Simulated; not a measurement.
## Energy ranking of ScAl3F structures

Level of theory: DFT PBE, scalar-relativistic, plane waves, PAW. All cells share a 420 eV cutoff and Γ-centred k meshes spaced at most about 0.3 Å⁻¹ (about 0.25 or finer for metals, 2π included). Spin is collinear in cells that carry moments; the others ran without spin or lost their moments.

The zero of energy is the elements' standard structures at the same level (F₂ as a molecule); no fitted shifts are applied.

Temperature and zero-point effects are left out. Only the structures computed here compete, so a lower one can exist. A magnetic state wasn't ruled out in cells without spin, among them Pm-3m at 17.0 Å³/atom, P4mm, P-6m2, Pm-3m at 32.5 Å³/atom. The magnetic state reached may not be the lowest.

Invented guesses were relaxed alike, and ends that match in structure, energy and magnetic state were merged. ΔE counts from the first row. Coordination counts Al or Sc atoms around F (for each partner element, those within 1.25 times its shortest distance or 1.15 times the sum of covalent radii, where it is the nearest in units of that sum or under 1.3; the shortest distance is added where it is long for a bond). The ends were matched against large subsets of the Crystallography Open Database and the Materials Project, so a missing match doesn't prove that a structure is unreported.

| # | reached from | type and space group | atoms | Å³/atom | coordination | ΔE (meV/atom) | gap on mesh (eV) | moments | in databases |
| --- | --- | --- | --- | --- | --- | --- | --- | --- | --- |
| 1 | Pr3InO type (Pm-3m) | antiperovskite, Pm-3m (No. 221) | 5 | 17.0 | F 6 from 2.2 Å | 0 | 0.00 | none | no match |
| 2 | random cell | P4_2/mcm (No. 132) | 10 | 28.7 | F 2 | 218 | 0.00 | none | no match |
| 3 | BaTiO3 type (P4mm) | P4mm (No. 99) | 5 | 24.6 | F 4 from 2.3 Å | 297 | 0.00 | none | no match |
| 4 | random cell | P-6m2 (No. 187) | 5 | 30.4 | F 3 | 922 | 0.00 | none | no match |
| 5 | LaCuO3 type (P4/mmm), changed on relaxing | antiperovskite, Pm-3m (No. 221) | 5 | 33.2 | F 8 from 4.8 Å | 1268 | 0.00 | parallel, 0.7 μB | no match |
| 6 | CsSnI3 type (Pm-3m) | antiperovskite, Pm-3m (No. 221) | 5 | 32.5 | F 8 from 4.7 Å | 1313 | 0.00 | none | no match |

The lowest: Space group Pm-3m (No. 221), cubic, a = 4.401 Å. Sc is surrounded by 12 Al at 3.11 Å; Al is surrounded by 2 F at 2.20 Å, 4 Sc at 3.11 Å and 8 Al at 3.11 Å; around F lie 6 Al at 2.20 Å. Its energy over the elements is −0.55 eV/atom. It lies below the elements, which doesn't yet make it stable against other compounds or structures. An observed structure of this formula, if there is one, may be missing.

```xyz
5
Lattice="4.4008 0.0000 0.0000 0.0000 4.4008 0.0000 0.0000 0.0000 4.4008" Properties=species:S:1:pos:R:3 pbc="T T T"
Sc    0.0000    0.0000    0.0000
Al    2.2004    0.0000    2.2004
Al    2.2004    2.2004    0.0000
Al    0.0000    2.2004    2.2004
F     2.2004    2.2004    2.2004
```

The second: Space group P4_2/mcm (No. 132), tetragonal, a = 5.838 Å, c = 8.417 Å. Around Sc lie 2 F at 2.10 Å and 2 Al at 2.78 Å; around Al on a site of symmetry m2m lie 2 Al at 2.50 Å, 1 Al at 2.70 Å and 1 Sc at 2.78 Å; around Al on a site of symmetry -42m lie 4 Al at 2.50 Å; F is surrounded by 2 Sc at 2.10 Å. Counting Al or Sc atoms around F, the first has F 6 from 2.2 Å and the second has F 2. Cells relaxed within their symmetry can be saddle points.

```
Sc Al F
1.0
     5.83774    0.00000    0.00000
     0.00000    5.83774    0.00000
     0.00000    0.00000    8.41673
Sc Al F
2 6 2
Direct
  0.00000 0.00000 0.00000
  0.00000 0.00000 0.50000
  0.33627 0.33627 0.50000
  0.66373 0.66373 0.50000
  0.66373 0.33627 0.00000
  0.33627 0.66373 0.00000
  0.50000 0.50000 0.25000
  0.50000 0.50000 0.75000
  0.00000 0.00000 0.25000
  0.00000 0.00000 0.75000
```

Some types were kept out of the candidates beforehand, so the set may lack a known form.
